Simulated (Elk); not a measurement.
In a virtual crystal each site holds one averaged atom with a fractional nuclear charge, a model of a random alloy or of doping without local disorder.

Elk 11.2.3 (with local patches), all-electron APW+lo, LDA, scalar-relativistic bands, R·Kmax = 7.5, lmax = 8, energies extrapolated to zero smearing, Fermi–Dirac smearing of 0.054 eV, spheres of 2.37 bohr, meshes bcc 18×18×18, fcc 17×17×17, hcp 16×16×9; all structures at 14.19 Å³/atom, hcp at c/a = 1.62. For eight real non-magnetic metals such differences agreed with a second LAPW code within 2 meV/atom on the same meshes, but the meshes themselves leave up to 10 meV/atom. N(EF) comes from the interpolated density of states. The volume was set, not relaxed.

```csv
structure,"E − E(bcc, no spin) (meV/atom)","N(EF), interpolated DOS (states/eV/atom)"
bcc,0.0,0.20
fcc,-1.4,0.25
hcp,-31.1,0.25
```

(1) Which nuclear charge gives this table?

Answers

(1) Z = 29.70, between Cu and Zn. Other candidates weren't computed, and some may come near.

Timing: 3 timed runs behind this took 27 to 67 s of wall time each, on one thread of Arm Neoverse N1. Launch command: `OMP_NUM_THREADS=1 elk`. The hosts were shared with other jobs, which can slow a run.
